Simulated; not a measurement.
Theory: DFT PBE, scalar-relativistic, plane waves, PAW. All cells share a 420 eV cutoff and Γ-centred k meshes spaced about 0.3 Å⁻¹ or finer (0.25 for metals, 2π included). No spin polarisation in the final relaxations.

These are static total energies at zero pressure. All come from trial cells, and lower structures may exist.

Question: Which of these relaxed structures of PbW2 is the lowest in energy?
A.

```xyz
6
Lattice="3.1793 0.0000 0.0000 -1.5897 2.7534 0.0000 0.0000 0.0000 13.6236" Properties=species:S:1:pos:R:3 pbc="T T T"
Pb    0.0000    1.8356    3.4059
Pb    1.5897    0.9178   10.2177
W     0.0000    1.8356   12.7218
W     1.5897    0.9178    0.9018
W     1.5897    0.9178    5.9100
W     0.0000    1.8356    7.7136
```

B.

```xyz
3
Lattice="3.2129 0.0000 0.0000 -1.6065 2.7825 0.0000 0.0000 0.0000 7.0574" Properties=species:S:1:pos:R:3 pbc="T T T"
Pb    0.0000    0.0000    3.5287
W     0.0000    1.8550    6.2098
W     1.6065    0.9275    0.8476
```

C.

```xyz
6
Lattice="4.2894 0.0000 0.0000 0.0000 4.2894 0.0000 0.0000 0.0000 6.9301" Properties=species:S:1:pos:R:3 pbc="T T T"
Pb    0.0000    2.1447    4.5661
Pb    2.1447    0.0000    2.3639
W     0.0000    0.0000    0.0000
W     2.1447    2.1447    0.0000
W     0.0000    2.1447    1.5172
W     2.1447    0.0000    5.4129
```

Answer: C. It has the Cu2Sb type, space group P4/nmm (No. 129); the next, A, with Pb and W ordered on hcp sites, space group P6_3/mmc (No. 194), lies 93 meV/atom higher. Counting all near atoms (those within 1.25 times the shortest distance at each site; a plus sign parts nearer from farther groups; a slash parts the counts of unlike sites), the lowest has Pb 9+4, W 4+5/4+8 and the next has Pb 12, W 3+9. Even the lowest lies +0.66 eV/atom against the elements.

For metals, differences of a few meV/atom aren't resolved. Spin–orbit coupling, which can matter for Pb and W, is left out. With atoms moved at random, P4/nmm came back. Without a clear test, and held by symmetry: P6_3/mmc and P-3m1.

Some structure types and database cells were kept out of the candidates from the start, so a known form may be missing.

Cost: 6 of the runs behind this (PBE cell relaxation; inputs of 3 to 6 atoms) took 17 s to 2.7 min of wall time each (median 47 s), on one thread of Arm Neoverse V1. Launch command: `dft run input.yaml --threads 1 --pin off --max-ram 2560MiB --backend cpu --events-out ev --progress --plain --runs-dir out`. The hosts were shared, so the times are rough. The program was a development build.
